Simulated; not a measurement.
# Vibrational response of CaPd

Computed with DFT PBE, scalar-relativistic, plane waves, PAW. Cutoff 420 eV, 16×16×16 k-points (Γ-centred), Fermi-Dirac smearing of 0.15 eV. No spin polarisation. Phonons by linear response, acoustic sum rule imposed.

Equilibrium structure at this level:
```
Ca Pd
1.0
     3.53771    0.00000    0.00000
     0.00000    3.53771    0.00000
     0.00000    0.00000    3.53751
Ca Pd
1 1
Direct
  0.00000 0.00000 0.00000
  0.50000 0.50000 0.50000
```

The structure comes from a generated guess, relaxed at this level; another structure or a mixture of phases may lie lower. In a metal, frequencies depend on the k mesh and the smearing, soft modes most.

Task: Is this structure stable against zone-centre distortions?

Result: Yes, at Γ: no optical mode is imaginary. Strains and other wave vectors aren't tested by this run.

Task: List the optical modes at Γ (i marks imaginary ones).

Result:
```json
{"frequency (cm⁻¹)": "150", "degeneracy": "3"}
```

The PBE phonon run behind this took 5.6 min on one thread of Arm Neoverse V1, with a peak memory of 1.4 GiB. The command was `dft run input.yaml --threads 1 --pin off --max-ram 2048MiB --backend cpu --events-out ev --progress --plain --runs-dir out`. The host was shared, so the time is rough. The program was a development build.
